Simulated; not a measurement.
Theory: DFT PBE, scalar-relativistic, plane waves, PAW. Settings: cutoff 420 eV, Γ-centred meshes spaced at most about 0.3 Å⁻¹, and about 0.25 Å⁻¹ or finer for metals (2π included), Gaussian smearing. No spin polarisation.

Temperature and zero-point effects are left out.

Question: Order these relaxed structures of Sb2O by energy, lowest first, with the energy over the lowest of them.
A.

Space group I4/mmm (No. 139). a = 3.156 Å, b = 3.156 Å, c = 11.730 Å, α = 90.00°, β = 90.00°, γ = 90.00°
```tsv
atom	site	symmetry	x	y	z
Sb	4e	4mm	0.5000	0.5000	0.1304
O	2a	4/mmm	0.0000	0.0000	0.0000
```

B.

Space group P4/mmm (No. 123). a = 3.168 Å, b = 3.168 Å, c = 6.224 Å, α = 90.00°, β = 90.00°, γ = 90.00°
```tsv
atom	site	symmetry	x	y	z
Sb	2h	4mm	0.5000	0.5000	0.2360
O	1a	4/mmm	0.0000	0.0000	0.0000
```

C.

Space group P-4m2 (No. 115). a = 3.139 Å, b = 3.139 Å, c = 6.430 Å, α = 90.00°, β = 90.00°, γ = 90.00°
| atom | site | symmetry | x | y | z |
| --- | --- | --- | --- | --- | --- |
| Sb | 2g | 2mm. | 0.0000 | 0.5000 | 0.2676 |
| O | 1a | -4m2 | 0.0000 | 0.0000 | 0.0000 |

D.

Space group P6/mmm (No. 191). a = 4.869 Å, b = 4.869 Å, c = 3.023 Å, α = 90.00°, β = 90.00°, γ = 120.00°
| atom | site | symmetry | x | y | z |
| --- | --- | --- | --- | --- | --- |
| Sb | 2d | -6m2 | 0.3333 | 0.6667 | 0.5000 |
| O | 1a | 6/mmm | 0.0000 | 0.0000 | 0.0000 |

Answer: C (0 meV/atom), A (423 meV/atom), B (480 meV/atom), D (790 meV/atom). Counting O atoms around Sb (those within 1.25 times the shortest such distance or 1.15 times the sum of covalent radii, 1.27 where that leaves under three; the shortest distance is added where it exceeds 1.18 times the sum of covalent radii): C has Sb 2; A has Sb 4 from 2.7 Å; B has Sb 4 from 2.7 Å; D has Sb 6 from 3.2 Å. B holds Sb–Sb pairs (shortest 2.94 Å); D holds Sb–Sb bonds in all directions (shortest 2.81 Å) (bonds between like non-metal atoms; other contacts aren't counted). All come from invented guesses. The lowest form computed isn't among them: it has space group I4/mmm (No. 139), 25.8 Å³/atom and lies 48 meV/atom below the best shown.

Weakly bound directions are ill-defined at this level, which has no dispersion term (P-4m2, I4/mmm), and this can change margins and order among such cells. These runs have no spin–orbit coupling, which can matter for Sb. O stands nearly free of neighbours here, and without spin polarisation the energy of such atoms comes out too high. Cells relaxed within their symmetry can be saddle points. Some structure types and database cells were kept out of the candidates from the start, so a known form may be missing.
